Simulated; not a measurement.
ZnF2, CdF2, HgF2: one prototype (2H monolayer), with Zn, Cd, Hg on the same site. Each was relaxed with r2SCAN in a PAW code, and the gaps are read on those cells (d direct, i indirect). Computed values alone, no measurements; non-magnetic cells, some hypothetical.

(1) Order them by the HSE06 gap, smallest first (an overlap counts as negative).
A. CdF2
B. ZnF2
C. HgF2

(2) And by the lattice length a, shortest first.
A. ZnF2
B. CdF2
C. HgF2

Answers

(1) C (3.11 eV), A (5.05 eV), B (6.11 eV).

(2) A (2.944 Å), B (3.284 Å), C (3.373 Å).

Spin-orbit coupling is left out; in compounds of Pb, Bi, Tl or Hg it can lower a gap by up to about 1 eV, split its edges or invert the bands.

The meshes of the hybrids are coarse, so their gaps aren't converged to the digits shown.

Timing: 18 timed runs behind this took 6.1 s to 3.2 min of wall time each (median 17 s), on 2 to 4 threads of AMD EPYC 7R13 (Zen 3) or Arm Neoverse N1, plus one NVIDIA H100 GPU for 8 of the runs. Shared hosts; development build.
